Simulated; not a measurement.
Method: DFT PBE, scalar-relativistic, plane waves, PAW. All cells share a 420 eV cutoff and Γ-centred k meshes spaced about 0.3 Å⁻¹ or finer (0.25 for metals, 2π included). No spin polarisation.

All energies are static (0 K, no zero-point motion).

Two forms of In2SiS5 were relaxed alike.

A.

Space group Cmcm (No. 63). a = 5.208 Å, b = 12.531 Å, c = 11.522 Å, α = 90.00°, β = 90.00°, γ = 90.00°
```json
{"atom": "In", "site": "8f", "symmetry": "m..", "x": "0.5000", "y": "0.3491", "z": "0.4288"}
{"atom": "Si", "site": "4c", "symmetry": "m2m", "x": "0.0000", "y": "0.1905", "z": "0.2500"}
{"atom": "S", "site": "8f", "symmetry": "m..", "x": "0.0000", "y": "0.0588", "z": "0.3791"}
{"atom": "S", "site": "8f", "symmetry": "m..", "x": "0.0000", "y": "0.3138", "z": "0.3993"}
{"atom": "S", "site": "4c", "symmetry": "m2m", "x": "0.5000", "y": "0.2252", "z": "0.2500"}
```

B.

Space group C2 (No. 5). a = 11.408 Å, b = 5.687 Å, c = 8.297 Å, α = 90.00°, β = 126.94°, γ = 90.00°
```
atom  site  symmetry       x       y       z
  In    4c         1  0.9132  0.4935  0.2132
  Si    2a         2  0.0000  0.9782  0.0000
   S    4c         1  0.9078  0.7921  0.7299
   S    2b         2  0.0000  0.2436  0.5000
   S    4c         1  0.6781  0.7284  0.0943
```

Question: Which is lower in energy, and by how much?

Answer: B is lower, by 178 meV/atom. A has space group Cmcm (No. 63), 23.5 Å³/atom and a gap of 0.65 eV on its mesh; B has space group C2 (No. 5), 26.9 Å³/atom and a gap of 1.47 eV. Counting S atoms around In and Si (those within 1.25 times the shortest such distance or 1.15 times the sum of covalent radii, 1.27 where that leaves under three; a plus sign parts nearer from farther groups), A has In 6, Si 4+2 and B has In 4, Si 4. The lower one is the more open, so pressure narrows the difference. Both come from trial cells of a structure search.

Kohn–Sham gaps at this level usually fall short of measured ones. With atoms moved at random, B came back. A had no clear such test and can be a saddle point.

Wall-clock times, where recorded: PBE cell relaxation (2 runs, 8 to 16 atoms), 5.8 to 20 min each on one thread; PBE phonon run, 28 min on 3 threads. They ran on Arm Neoverse V1. Launch command of the longest: `dft run input.yaml --threads 3 --pin off --max-ram 7680MiB --backend cpu --events-out ev --progress --plain --runs-dir out`. Each time covers all that its run computed. The hosts were shared, and the program was a development build.
